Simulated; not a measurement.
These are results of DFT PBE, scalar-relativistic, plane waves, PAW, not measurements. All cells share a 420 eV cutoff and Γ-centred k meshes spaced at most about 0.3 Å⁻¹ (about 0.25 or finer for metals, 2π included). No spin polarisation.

Each guess is relaxed in cell and atoms at zero pressure, on a coarse mesh first where it starts far from rest and then on a converged one. The steps can't lower the symmetry of the start, but it can rise. Energies are static (0 K, no zero-point motion).

Two unrelaxed guesses for Sb₃S₂:

A.

```yaml
crystal:
  lattice:
    - [3.99727, 0.00000, 0.00000]
    - [0.00000, 3.99727, 0.00000]
    - [0.00000, 0.00000, 7.40722]
  atoms:
    - { symbol: Sb, position: [0.00000, 0.00000, 0.00000] }
    - { symbol: Sb, position: [0.50000, 0.00000, 0.63162] }
    - { symbol: Sb, position: [0.00000, 0.50000, 0.36838] }
    - { symbol: S, position: [0.50000, 0.00000, 0.25601] }
    - { symbol: S, position: [0.00000, 0.50000, 0.74399] }
```

B.

```yaml
crystal:
  lattice:
    - [5.25225, 0.00000, 0.00000]
    - [0.00000, 5.25225, 0.00000]
    - [0.00000, 0.00000, 5.17830]
  atoms:
    - { symbol: Sb, position: [0.50000, 0.00000, 0.50000] }
    - { symbol: Sb, position: [0.00000, 0.50000, 0.50000] }
    - { symbol: Sb, position: [0.00000, 0.00000, 0.50000] }
    - { symbol: S, position: [0.50000, 0.50000, 0.23287] }
    - { symbol: S, position: [0.50000, 0.50000, 0.76713] }
```

Question: Where do they end, and which end is lower?

Answer: A ends lower, by 211 meV/atom. A: P-4m2 at 23.7 Å³/atom → P-4m2 at 24.3 Å³/atom; B: P4/mmm at 28.6 Å³/atom → P4/mmm at 31.7 Å³/atom. Counting S atoms around Sb (those within 1.25 times the shortest such distance or 1.15 times the sum of covalent radii, 1.27 where that leaves under three; the shortest distance is added where it exceeds 1.18 times the sum of covalent radii; a slash parts the counts of unlike sites), the end of A has Sb 4/4 from 2.9 Å and the end of B has Sb 4 from 3.2 Å/8+8 from 4.3 Å. The end of B holds Sb–Sb nets (shortest 2.89 Å) and S–S pairs (shortest 2.02 Å); in the end of A the shortest Sb–Sb distance is 3.43 Å and the shortest S–S distance is 3.46 Å. End of A. Conventional cell: a = 3.463 Å, c = 10.112 Å. Sb on a site of symmetry -4m2 is surrounded by 4 S at 2.95 Å and 4 Sb at 3.46 Å; around Sb on a site of symmetry 2mm lie 4 S at 2.86 Å; S is surrounded by 6 Sb at 2.86–2.95 Å. End of B. Conventional cell: a = 5.775 Å, c = 4.758 Å. Around Sb on a site of symmetry mmm lie 2 Sb at 2.89 Å and 4 S at 3.20 Å; Sb on a site of symmetry 4/mmm has 4 Sb at 2.89 Å; S is surrounded by 1 S at 2.02 Å, 1 S at 2.74 Å and 4 Sb at 3.20 Å.

Ends held by symmetry can be saddle points. Neither end is the lowest form computed: that has the anti-tetradymite type, space group R-3m (No. 166) and lies 266 meV/atom below the better end. Even the lowest of the cells shown lies +0.20 eV/atom against the elements. Spin–orbit coupling, which can matter for Sb, is left out. In P-4m2, P4/mmm an odd number of electrons in the primitive cell allows no gap without spin; a larger cell or a magnetic state could open one. Some types were kept out of the candidates beforehand, so the set may lack a known form.
